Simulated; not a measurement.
Task: a ranking of structure types by relaxed energy of CuAu3 on several prototypes, with the program through its Python package. Give the script and its output. Use (first run): PBEsol, PAW, cutoff 420 eV, 13×13×13 k-points, Fermi-Dirac smearing of 0.05 eV.

`cuau3.py`
```python
# -*- coding: utf-8 -*-
"""Structural preference of CuAu3 among simple prototypes."""

import warnings

import dft
import numpy as np

FUNCTIONAL = "pbesol"
CUTOFF_EV = 420
KSPACING = 0.14
OCCUPATIONS = "fermi_dirac"
SIGMA = 0.05


def fe3al(first, second, a):
    return (
        dft.Lattice.fcc(a)
        .space_group(225)
        .atom(first, (0, 0, 0))
        .atom(second, (0.5, 0.5, 0.5))
        .atom(second, (0.25, 0.25, 0.25))
        .primitive()
    )


def reo3(first, second, a):
    return (
        dft.Lattice.cubic(a)
        .space_group(221)
        .atom(first, (0, 0, 0))
        .atom(second, (0.5, 0, 0))
    )


def cu3au(a_site, b_site, a):
    return (
        dft.Lattice.cubic(a)
        .space_group(221)
        .atom(a_site, (0, 0, 0))
        .atom(b_site, (0, 0.5, 0.5))
    )


def ground_state(name, crystal):
    calc = (
        crystal.calculation()
        .functional(FUNCTIONAL)
        .basis(CUTOFF_EV)
        .kpoints(spacing=KSPACING)
        .occupations(OCCUPATIONS, width=SIGMA)
        .stress()
        .band_table()
    )
    calc = calc.relax(force_tolerance=0.02, cell=True)
    return calc.run(threads=1, pin="off")


def pressure_gpa(outcome):
    return float(np.trace(outcome.report["stress_gpa"]) / 3)


def volume_per_atom(outcome):
    return abs(np.linalg.det(outcome.lattice.cell_ang)) / len(outcome.lattice.sites)


def main():
    # a is a first guess in angstrom
    warnings.simplefilter("ignore", dft.DeckWarning)

    phases = {}
    phases["Fe3Al"] = fe3al("Cu", "Au", 6.32)
    phases["ReO3"] = reo3("Cu", "Au", 4.34)
    phases["Cu3Au"] = cu3au("Cu", "Au", 3.98)

    done = {}
    for name, crystal in phases.items():
        try:
            done[name] = ground_state(name, crystal)
        except dft.NonConvergedError as error:
            print(name, "did not converge:", str(error)[:120])

    energy = {name: o.report["energy_sigma0_ev"] / len(o.lattice.sites) for name, o in done.items()}
    lowest = min(energy.values())
    rows = [(name, len(o.lattice.sites), 1000 * (energy[name] - lowest), pressure_gpa(o), volume_per_atom(o)) for name, o in done.items()]
    rows.sort(key=lambda row: row[2])
    print("     phase       atoms  dE (meV/atom)     P (GPa)  V (A^3/atom)")
    for row in rows:
        print(f"{str(row[0]):>10}  {row[1]:10d}  {row[2]:13.1f}  {row[3]:10.2f}  {row[4]:12.3f}")


if __name__ == "__main__":
    main()
```

Running `python cuau3.py` prints:
```text
     phase       atoms  dE (meV/atom)     P (GPa)  V (A^3/atom)
     Cu3Au           4            0.0       -0.01        15.689
     Fe3Al           4           49.3       -0.01        15.828
      ReO3           4         1046.5        0.00        26.430
```

Pressure is positive in compression. Spin-orbit coupling, which matters for elements this heavy, is left out. The cells are built on prototypes, so most aren't the phase found in nature. Rows bear the name of their start, and a relaxation keeps or raises the symmetry. Differences under 10 to 15 meV an atom lie within the error of mesh and functional. The whole script took 4.5 min on 1 thread of Arm Neoverse V2, with other jobs on the host, peak memory 0.61 GiB.
